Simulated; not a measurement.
Below is a relaxed structure of Br. The cell was found from a structure generator's guess, not taken from experiment.

All numbers below come from an electronic-structure code, DFT PBE, scalar-relativistic, plane waves, PAW. Cutoff 420 eV, Γ-centred mesh, Gaussian smearing, no spin polarisation.

```cif
data_structure
_symmetry_space_group_name_H-M 'P 1'
_symmetry_Int_Tables_number 1
_cell_length_a 4.9934
_cell_length_b 4.9934
_cell_length_c 4.9934
_cell_angle_alpha 109.471
_cell_angle_beta 109.471
_cell_angle_gamma 109.471
_cell_volume 95.85
loop_
_atom_site_label
_atom_site_type_symbol
_atom_site_fract_x
_atom_site_fract_y
_atom_site_fract_z
_atom_site_occupancy
Br1 Br 0.50000 0.00000 0.50000 1
Br2 Br 0.00000 0.50000 0.50000 1
Br3 Br 0.50000 0.50000 0.00000 1
```

Energies count from the standard state of Br at the same level. The references include crystalline Br.

Question: Find its symmetry and describe it.

Answer: Im-3m (No. 229). Conventional cell: a = 5.766 Å. Around Br lie 4 Br at 2.88 Å.

Question: How far does it lie from the standard state of Br?

Answer: +0.20 eV/atom. So it is a metastable form at best.

Question: Is it a metal?

Answer: Yes, bands cross the Fermi level on the 12×12×12 mesh.

The last run used a 12×12×12 mesh for its 3-atom cell and Gaussian smearing of 0.10 eV. The cell is a metal run without spin; a magnetic state may lie lower. The reference form of Br is held partly by dispersion forces, which this level lacks. Symmetry constrained the relaxation, so the result can be a saddle point.

Wall-clock times with 3 atoms in the input, where recorded: PBE single point, 2 s; PBE cell relaxation (2 runs), 21 to 66 s each. They ran on one thread of Arm Neoverse V1. Launch command: `dft run input.yaml --threads 1 --pin off --max-ram 2560MiB --backend cpu --events-out ev --progress --plain --runs-dir out`. The times give a sense of scale, and aren't a controlled comparison. The hosts were shared, so the times are rough. The program was a development build.
